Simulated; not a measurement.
# BaZnCO3F2 — ⁶⁷Zn nuclear quadrupole resonance

Cell: a measured structure from the Crystallography Open Database (COD) whose atoms were relaxed with PBE, the cell held.

Space group P6_3/m (No. 176); a = 4.8523, c = 9.8540 Å, γ = 120.00°.

| site | Wyckoff | site symmetry | x | y | z |
| --- | --- | --- | --- | --- | --- |
| Ba | 2b | -3.. | 0.0000 | 0.0000 | 0.0000 |
| Zn | 2c | -6.. | 0.3333 | 0.6667 | 0.2500 |
| C | 2d | -6.. | 0.6667 | 0.3333 | 0.2500 |
| O | 6h | m.. | 0.3753 | 0.2711 | 0.2500 |
| F | 4f | 3.. | 0.3333 | 0.6667 | 0.0440 |

One atom of each set is listed.

The numbers come from a DFT calculation (r2SCAN, plane waves and PAW, scalar-relativistic, 500 eV cutoff, Γ-centred 5×5×3 k-points, Fermi–Dirac smearing 0.02 eV).

⁶⁷Zn: I = 5/2, Q = 122.0 mb (year-2017 value). Static lattice, zero field.

Task: At which frequencies do the ⁶⁷Zn NQR lines lie?

Result: For I = 5/2 and η = 0 the lines are 3|C_Q|/20 and twice that; η pulls their ratio below 2.

| site | atoms | V_zz (10²¹ V/m²) | C_Q (MHz) | η | line frequencies (MHz) |
| --- | --- | --- | --- | --- | --- |
| Zn | 2 | -1.89 | -5.57 | 0.00 | 0.836, 1.67 |

An axis of threefold or higher order runs through Zn, so V_zz lies along it and η is zero.

The largest force is 0.5 eV/Å, so the atoms aren't at the calculated equilibrium and relaxing them would move these values. With these PAW files V_zz is typically within 2 to 3 % of all-electron values, but misses above 10 % occur on Zn.

The run took 21 s of wall time (21 s of CPU time) and 1 GiB at its peak, on 1 thread of Intel Xeon Platinum 8488C (Sapphire Rapids) (x86_64; 2 cores open to the job, memory cap 2.5 GiB, no GPU), a shared host with a load of 0.3 a core.
